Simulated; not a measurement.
# LuSb: the cell at several levels of theory

An exercise on one series of results from a longer session: the logs are not shown, and one member is left open.

The runs shown are made with an electronic-structure code. PAW datasets, plane waves, zero pressure. All values are calculated for a non-magnetic cell, which may be hypothetical.

### The cell

It is cubic, F-43m (No. 216); conventional cell a = 7.367 Å, 49.97 Å³ an atom. Lu has 4 Sb at 3.19 Å; Sb has 4 Lu at 3.19 Å.

Structure file:

```xyz
2
Lattice="0.0000 3.6833 3.6833 3.6833 0.0000 3.6833 3.6833 3.6833 0.0000" Properties=species:S:1:pos:R:3 pbc="T T T"
Lu    0.0000    0.0000    0.0000
Sb    1.8416    1.8416    1.8416
```

The first run:

input.yaml

```yaml
crystal:
  lattice:
    - [0.0, 3.6832637773, 3.6832637773]
    - [3.6832637773, 0.0, 3.6832637773]
    - [3.6832637773, 3.6832637773, 0.0]
  atoms:
    - { symbol: Lu, position: [0.0, 0.0, 0.0] }
    - { symbol: Sb, position: [0.25, 0.25, 0.25] }
kpoints:
  mp_grid: { grid: [6, 6, 6] }
hamiltonian:
  xc: pbe
scf:
  occupations: { method: fermi_dirac, width: 0.02 }
relax:
  f_tol: 0.005
  cell: {}
```

Command:

```
$ dft run input.yaml --threads 2 --pin off --max-ram 2211MiB --backend cpu --events-out ev --progress --plain --runs-dir out
```

Among the steps run: PBE: cell and atoms; r2SCAN: cell and atoms; Relaxing with PBEsol; Relaxing with LDA; Relaxing with HSE06.

One of the session's tables, all rows but one given; the rest of the session is left out.

```
 level  a (Å)  volume (Å³/atom)
   PBE      ?                 ?
r2SCAN  6.804            39.375
PBEsol  6.744            38.344
   LDA  6.667            37.050
 HSE06  6.840            40.001
```

**Question.** Estimate the row for PBE.

**Answer.** a (Å): 6.845; volume (Å³/atom): 40.083. In the column «a (Å)» it is the highest.

The volume runs from LDA (least) to PBE (most), a spread of 8.2 %, or 2.7 % in length if all axes shared it alike. The meshes differ: PBE 6×6×6, r2SCAN 6×6×6, PBEsol 6×6×6, LDA 6×6×6, HSE06 4×4×4.

Wall times with 2 atoms in the input: LDA relaxation, 10 s; PBEsol relaxation, 12 s; PBE relaxation, 14 s; r2SCAN relaxation, 16 s; HSE06 relaxation, 80 s. They ran on 2 threads of Arm Neoverse V1. The times give a sense of scale, and aren't a controlled comparison. The hosts were shared, so the times are rough. The program was a development build.
